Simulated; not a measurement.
# How far is this CaS from the hull?

Method: DFT PBE, scalar-relativistic, plane waves, PAW. Settings: cutoff 420 eV, Γ-centred meshes spaced at most about 0.3 Å⁻¹ (2π included), Gaussian smearing. No spin polarisation.

The zero of energy is the elements' standard structures at the same level; no fitted shifts are applied.

Temperature and zero-point effects are left out. The reference form of S is held partly by dispersion forces, which this level lacks.

The competitors are the elements and 1 reference phase of this chemical system (from databases or known types: CaS), relaxed at the same level; other known phases may be missing.

The candidate was reached from: 6-connected net, two elements spread over the vertices.

```yaml
crystal:
  lattice:
    - [5.72489, 0.00000, 0.00000]
    - [0.00000, 4.03624, 0.00000]
    - [-2.80772, 0.00000, 6.62490]
  atoms:
    - { symbol: Ca, position: [0.81817, 0.50000, 0.45942] }
    - { symbol: Ca, position: [0.59037, 0.50000, 0.84511] }
    - { symbol: Ca, position: [0.22590, 0.00000, 0.13045] }
    - { symbol: S, position: [0.11145, 0.50000, 0.86432] }
    - { symbol: S, position: [0.75119, 0.00000, 0.15784] }
    - { symbol: S, position: [0.50292, 0.00000, 0.54287] }
```

Task: Is it stable, and against what?

Result: Not the lowest form: another structure of the same formula lies lower. Its formation energy is -1.971 eV/atom. The lowest competing phase at this composition is this:

```json
{"phase": "CaS", "space group": "Fm-3m (No. 225)", "source": "textbook type", "share of atoms": "1.0000", "ΔE_f (eV/atom)": "-2.171"}
```

The candidate lies 200 meV/atom above this phase. The candidate matches no cell in the subsets of the Crystallography Open Database and the Materials Project at hand. It is metastable at best. Whether it is a true minimum wasn't tested by phonons.
